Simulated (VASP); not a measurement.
# BeTe: transport in the constant relaxation-time approximation

BeTe, F-43m (no. 216), 2 atoms in the cell. PBE, Boltzmann transport, constant relaxation time; PAW potentials Te, Be (PBE set).

Dense mesh (KPOINTS_ELPH): 36 × 36 × 36.

## Input

INCAR:
```
SYSTEM = BeTe
  PREC = Accurate
  ENCUT = 400
  EDIFF = 1E-8
  LREAL = .False.
  LASPH = .True.
  LWAVE = .False.
  LCHARG = .False.
  ALGO = Normal
  NELM = 100
  ISMEAR = 0
  SIGMA = 0.01
  EFERMI = MIDGAP
  GGA = PE
  ELPH_MODE = TRANSPORT
  ELPH_SCATTERING_APPROX = CRTA
  TRANSPORT_RELAXATION_TIME = 1E-14
  ELPH_ISMEAR = -24
  ELPH_SELFEN_TEMPS = 300 500 700 900
  ELPH_SELFEN_CARRIER_DEN = -5e19 -5e18 5e18 5e19
  TRANSPORT_NEDOS = 5001
  ELPH_FERMI_NEDOS = 5001
  KPAR = 4
  ELPH_NBANDS = 20
```

KPOINTS:
```
Automatic mesh
0
Gamma
  11 11 11
  0 0 0
```

KPOINTS_ELPH:
```
Automatic mesh
0
Gamma
  36 36 36
  0 0 0
```

POSCAR:
```
BeTe
1.0
    0.0000000000      2.7700000000      2.7700000000
    2.7700000000      0.0000000000      2.7700000000
    2.7700000000      2.7700000000      0.0000000000
Te Be
1 1
Direct
    0.7500000000      0.7500000000      0.7500000000
    0.0000000000      0.0000000000      0.0000000000
```

Commands:
```
cat potpaw_PBE.64/Te/POTCAR potpaw_PBE.64/Be/POTCAR > POTCAR
mpirun -np 4 vasp_std > vasp.out
```

## Result

- Electron mobility at 300 K (cm^2/(V s)): 62
- Hole mobility at 300 K (cm^2/(V s)): 55
- Electrons less holes for that mobility (10^18 cm^-3): 5.00
- Holes less electrons for that mobility (10^18 cm^-3): 5.00
- Seebeck coefficient under electron doping at 300 K (uV/K): -334
- Seebeck coefficient under hole doping at 300 K (uV/K): 375

Transport by carrier density, chemical potential or approximation:

| approximation | T (K) | electrons less holes (cm^-3) | conductivity (S/m) | mobility (cm^2/(V s)) | Seebeck (uV/K) |
|---|---|---|---|---|---|
| CRTA | 300 | -5.00e+19 | 4.14e+04 | 51.6 | 187.8 |
| CRTA | 300 | -5.00e+18 | 4.37e+03 | 54.5 | 374.9 |
| CRTA | 300 | 5.00e+18 | 4.96e+03 | 62 | -333.8 |
| CRTA | 300 | 5.00e+19 | 4.46e+04 | 55.6 | -156.1 |

Limits: Conductivity, mobility and heat conductivity scale with the typed relaxation time, here the same at all temperatures, so the change of scattering with temperature is missing; runs without spin-orbit coupling miss its shifts and splittings of the bands, which are large with heavy elements; mobilities and Seebeck coefficients hold at a net 5e+18 electrons or 5e+18 holes per cm3, the lowest densities typed.

VASP 6.6.1 took 189 s on 4 cores (Intel Xeon Platinum 8259CL @ 2.50GHz (Skylake/Cascade Lake)), a shared host.
